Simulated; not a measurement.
A plane-wave DFT run (scalar-relativistic PAW potentials unless the input names others): input and command.

```yaml
crystal:
  lattice:
    - [7.3872658868, 0.0, 0.0]
    - [-3.6936329434, 6.3975599225, 0.0]
    - [0.0, 0.0, 4.1050139459]
  atoms:
    - { symbol: Cd, position: [0.5, 0.0, 0.0] }
    - { symbol: Cd, position: [0.5, 0.5, 0.0] }
    - { symbol: Cd, position: [0.0, 0.5, 0.0] }
    - { symbol: Te, position: [0.0, 0.0, 0.0] }
    - { symbol: Te, position: [0.3333333333, 0.6666666667, 0.5] }
    - { symbol: Te, position: [0.6666666667, 0.3333333333, 0.5] }
basis:
  ecutwfc: 420
kpoints:
  mp_grid: { grid: [6, 6, 10] }
hamiltonian:
  xc: pbe
  pseudopotentials: { kind: nc }
scf:
  occupations: { method: gaussian, width: 0.1 }
  max_iter: 60
output:
  forces: true
  eigenvalues: true
  stress: true
magnetization:
  spin_polarized: true
  spin_orbit: true
```

```bash
dft run input.yaml --threads 1 --pin off --max-ram 2560MiB --backend cpu --events-out ev --progress --plain --runs-dir out
```

**Question.** What will the program do with this input?

**Answer.** The program refuses it, because of spin-orbit coupling on scalar files and without noncollinear: true (magnetization: not typed → {"spin_polarized": true, "spin_orbit": true}; hamiltonian.pseudopotentials: not typed → {"kind": "nc"}). Without those keys it is accepted.

Abridged log:
```
Error: 2 input errors — fix all and re-run
  1. inconsistent input (magnetization.spin_orbit, magnetization.noncollinear): true requires noncollinear: true — spin–orbit coupling acts on 2-spinor wavefunctions; set both flags
  2. inconsistent input (magnetization.spin_orbit, hamiltonian.pseudopotentials.kind): true requires a fully-relativistic hamiltonian.pseudopotentials.kind (nc_fr or paw_fr), or kind: all_electron without datasets and paw, which then solves Dirac's equation on LAPW. paw_fr resolves this project's PAW files (source: dft) by j as it reads them
```